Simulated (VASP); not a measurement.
Wanted: the native input for a VASP 6.6.1 run.

```yaml
Task: electric field gradients
Functional: PBE
Potentials_or_basis: VASP PAW PBE potentials, release 64 (Ce)
Cutoff: 520 eV
k_mesh: 14 × 14 × 14
Occupations: fermi-dirac, width 0.05 eV
Spin: collinear spin, typed start
Starting_moments: "[1.0] μB"
Dipole_correction: no
Further_INCAR_settings: ALGO = Normal; EDIFF = 1e-08; NBANDS = 16
```

The structure of Ce lies in POSCAR:

```
Ce
1.0
   -1.8980385343      1.8980385343      1.8980385343
    1.8980385343     -1.8980385343      1.8980385343
    1.8980385343      1.8980385343     -1.8980385343
Ce
1
Direct
    0.0000000000      0.0000000000      0.0000000000
```

This isn't the form of Ce at room conditions, which is fcc.

These files were run (other wordings do the same):

INCAR

```
SYSTEM = Ce
PREC = Accurate
ENCUT = 520
EDIFF = 1E-8
ISMEAR = -1
SIGMA = 0.05
LREAL = .FALSE.
LASPH = .TRUE.
NELM = 150
ALGO = Normal
ISIF = 2
LWAVE = .FALSE.
LCHARG = .FALSE.
ISPIN = 2
MAGMOM = 1
LORBIT = 11
LMAXMIX = 6
GGA = PE
LEFG = .TRUE.
NBANDS = 16
```

KPOINTS

```
Automatic mesh
0
G
  14 14 14
  0 0 0
```

Potentials or basis: VASP PAW PBE potentials, release 64 (Ce).

Launch:

```console
$ cat potpaw_PBE.64/Ce/POTCAR > POTCAR
$ mpirun -np 1 vasp_std > vasp.out
```

Results of the run:

- Pressure: -0.2 GPa
- Band gap on the k mesh: none (metal or under the smearing width)
- Net moment: 0.00 μB per cell
- Valence electrons inside the program's atomic spheres: Ce 9.89

Caveat: the magnetic or orbital state may not be the lowest; spin-orbit coupling is left out, which moves the levels of the heavy elements.

It took 47 s on 1 thread of Intel(R) Xeon(R) 6975P-C (Granite Rapids) (shared host), peak memory 0.21 GiB.
